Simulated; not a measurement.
Polymorphs of SrAl2O2

Method: DFT PBE, scalar-relativistic, plane waves, PAW. All cells share a 420 eV cutoff and Γ-centred k meshes spaced at most about 0.3 Å⁻¹ (about 0.25 or finer for metals, 2π included). No spin polarisation.

Energies over the elements count from the elements' standard structures at the same level (O₂ as a molecule), with no fitted energy shifts.

These are static total energies at zero pressure. Larger cells and other orderings weren't all tried, so the list isn't exhaustive. A magnetic state wasn't ruled out in cells without spin, among them Cmmm, I4/mmm at 17.6 Å³/atom, P6/mmm, P-3m1 at 16.9 Å³/atom, P-3m1 at 13.5 Å³/atom and others.

Invented guesses were relaxed alike, and ends that match in structure were merged. ΔE counts from the first row. Coordination counts O atoms around Al and Sr (those within 1.25 times the shortest such distance or 1.15 times the sum of covalent radii; the shortest distance is added where it is long for a bond). The ends were matched against large subsets of the Crystallography Open Database and the Materials Project, so a missing match doesn't prove that a structure is unreported.

```tsv
#	reached from	type and space group	atoms	Å³/atom	coordination	ΔE (meV/atom)	gap on mesh (eV)	in databases
1	a relaxed cell, shaken at random and relaxed again	Cmmm (No. 65)	5	17.3	Sr 4, Al 2	0	0.00	no match
2	ErSi2Au2 type (I4/mmm)	I4/mmm (No. 139)	5	17.6	Sr 8 from 3.9 Å, Al 4	33	0.00	no match
3	random cell	P6/mmm (No. 191)	5	16.0	Sr 6, Al 2	230	0.00	no match
4	random cell	P-3m1 (No. 164)	5	16.9	Sr 6 from 3.8 Å, Al 4	301	0.00	no match
5	MgZn2Sb2 type (P-3m1)	P-3m1 (No. 164)	5	13.5	Sr 6, Al 3	338	0.00	no match
6	LaCo2As2 type (I4/mmm)	I4/mmm (No. 139)	5	19.3	Sr 2, Al 4	641	0.00	no match
7	random cell	P4/mmm (No. 123)	5	20.1	Sr 4, Al 2	822	0.00	no match
8	CeMg2Si2 type (P4/mmm)	P4/mmm (No. 123)	5	15.7	Sr 8 from 3.1 Å, Al 4 from 2.3 Å	1005	0.00	no match
```

The lowest: Space group Cmmm (No. 65), orthorhombic, a = 4.135 Å, b = 13.144 Å, c = 3.191 Å. Around Sr lie 4 O at 2.55 Å; around Al lie 2 O at 1.87 Å; O has 2 Al at 1.87 Å and 2 Sr at 2.55 Å. Its energy over the elements is −1.77 eV/atom. A negative formation energy is needed for stability but isn't enough: competing phases decide. An observed structure of this formula, if there is one, may be missing.

```cif
data_structure
_symmetry_space_group_name_H-M 'Cmmm'
_symmetry_Int_Tables_number 65
_cell_length_a 4.1348
_cell_length_b 13.1440
_cell_length_c 3.1905
_cell_angle_alpha 90.000
_cell_angle_beta 90.000
_cell_angle_gamma 90.000
_cell_volume 173.40
loop_
_atom_site_label
_atom_site_type_symbol
_atom_site_symmetry_multiplicity
_atom_site_Wyckoff_symbol
_atom_site_fract_x
_atom_site_fract_y
_atom_site_fract_z
_atom_site_occupancy
Sr1 Sr 2 b 0.50000 0.00000 0.00000 1
Al1 Al 4 j 0.00000 0.18764 0.50000 1
O1 O 4 i 0.00000 0.11399 0.00000 1
```

The second: Space group I4/mmm (No. 139), tetragonal, a = 3.531 Å, c = 14.102 Å. Sr is surrounded by 4 Sr at 3.53 Å, 8 Al at 3.67 Å and 8 O at 3.94 Å; Al is surrounded by 4 O at 1.95 Å, 4 Al at 3.01 Å, 4 Al at 3.53 Å and 4 Sr at 3.67 Å; around O lie 4 Al at 1.95 Å, 4 O at 2.50 Å, 4 O at 3.53 Å and 4 Sr at 3.94 Å. Counting O atoms around Al and Sr, the first has Sr 4, Al 2 and the second has Sr 8 from 3.9 Å, Al 4. Shaken at random and relaxed again, row 3 falls into row 1, 230 meV/atom lower, so it is a saddle point or a shallow minimum. Cells without such a test can be saddle points. Some candidate types were left out of the draw beforehand, so a known form may be missing.
